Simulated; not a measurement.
Theory: DFT PBE, scalar-relativistic, plane waves, PAW. All cells share a 420 eV cutoff and Γ-centred k meshes spaced at most about 0.3 Å⁻¹ (about 0.25 or finer for metals, 2π included). Spin is collinear in cells that carry moments; the others ran without spin or lost their moments.

Each guess is relaxed in cell and atoms at zero pressure, on a coarse mesh first where it starts far from rest and then on a converged one. The steps can't lower the symmetry of the start, but it can rise. Energies are static (0 K, no zero-point motion).

Two unrelaxed guesses for HfNbSe4:

A.

```
Hf Nb Se
1.0
     2.84941   -5.60921    0.00000
     2.84941    5.60921    0.00000
     0.00000    0.00000    4.74116
Hf Nb Se
1 1 4
Direct
  0.00000 0.00000 0.50000
  0.50000 0.50000 0.00000
  0.19213 0.80787 0.00000
  0.80787 0.19213 0.00000
  0.00000 0.50000 0.50000
  0.50000 0.00000 0.50000
```

B.

```
Hf Nb Se
1.0
     4.52732    0.00000    0.00000
    -2.26366    3.92077    0.00000
     0.00000    0.00000    8.91071
Hf Nb Se
1 1 4
Direct
  0.00000 0.00000 0.15954
  0.00000 0.00000 0.82463
  0.33333 0.66667 0.68268
  0.66667 0.33333 0.68268
  0.33333 0.66667 0.04505
  0.66667 0.33333 0.04505
```

Question: Do they relax into the same structure? If not, which is lower?

Answer: No. B ends lower, by 184 meV/atom. A: Cmmm at 25.3 Å³/atom → Cmmm at 22.6 Å³/atom; B: P6mm at 26.4 Å³/atom → P6mm at 26.2 Å³/atom. Counting Se atoms around Hf and Nb (those within 1.25 times the shortest such distance or 1.15 times the sum of covalent radii; a plus sign parts nearer from farther groups), the end of A has Hf 4+4, Nb 6 and the end of B has Hf 6, Nb 6. End of A. Conventional cell: a = 5.308 Å, b = 8.645 Å, c = 5.913 Å. Around Hf lie 4 Se at 2.54 Å and 4 Se at 3.28 Å; around Nb lie 6 Se at 2.90–3.01 Å; Se on a site of symmetry m2m is surrounded by 1 Se at 2.84 Å, 3 Nb at 2.90–3.01 Å, 2 Se at 3.04 Å, 2 Hf at 3.28 Å and 4 Se at 3.32 Å; 1 more site not described. End of B. Conventional cell: a = 4.753 Å, c = 8.022 Å. Hf has 6 Se at 2.83 Å and 1 Nb at 2.96 Å; around Nb lie 6 Se at 2.74 Å and 1 Hf at 2.96 Å; around Se on its first site lie 3 Se at 2.74 Å and 3 Nb at 2.74 Å; 1 more site not described.

Ends held by symmetry can be saddle points. Neither end is the lowest form computed: that has Hf and Nb ordered on fluorite sites, space group P4/mmm (No. 123) and lies 0.55 eV/atom below the better end. Weakly bound directions are ill-defined at this level, which has no dispersion term (P6mm), and this can change margins and order among such cells. These runs have no spin–orbit coupling, which can matter for Hf. In P6mm an odd number of electrons in the primitive cell allows no gap without spin; a larger cell or a magnetic state could open one. A magnetic state wasn't ruled out in cells without spin, among them P6mm. Another magnetic order may lie lower. Some structure types and database cells were kept out of the candidates from the start, so a known form may be missing.
